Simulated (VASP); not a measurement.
RbCl, 2 atoms in the cell. The cell holds a sheet with vacuum, 2 atoms: a = 4.559 Å, b = 4.568 Å, c = 23.800 Å, α = 90.00°, β = 90.00°, γ = 90.00°. The cell was built by a generator and needn't be a form met in nature. The cell isn't the ideal one: thin slice cut from a crystal along (101).

```yaml
Program: VASP 6.6.1
Task: single point
Functional: PBE
Potentials_or_basis: VASP PAW PBE potentials, release 64 (Rb_sv, Cl)
Cutoff: 520 eV
k_mesh: 6 × 6 × 1
Occupations: gaussian, width 0.02 eV
Spin: no spin polarisation
Dipole_correction: yes
Further_INCAR_settings: ALGO = Normal; EDIFF = 1e-07; NBANDS = 15
```

Potentials or basis: VASP PAW PBE potentials, release 64 (Rb_sv, Cl).

The run is started by

```bash
$ cat potpaw_PBE.64/Rb_sv/POTCAR potpaw_PBE.64/Cl/POTCAR > POTCAR
$ mpirun -np 1 vasp_std > vasp.out
```

Hardware: 1 thread of Intel(R) Xeon(R) 6975P-C (Granite Rapids), with other jobs on the host.

Task: Estimate the wall time of this run.

Result: Run time: 92 s on 1 thread of Intel(R) Xeon(R) 6975P-C (Granite Rapids), with other jobs on the host, peak memory 0.55 GiB. Counts: scf iterations 23, k points 16.
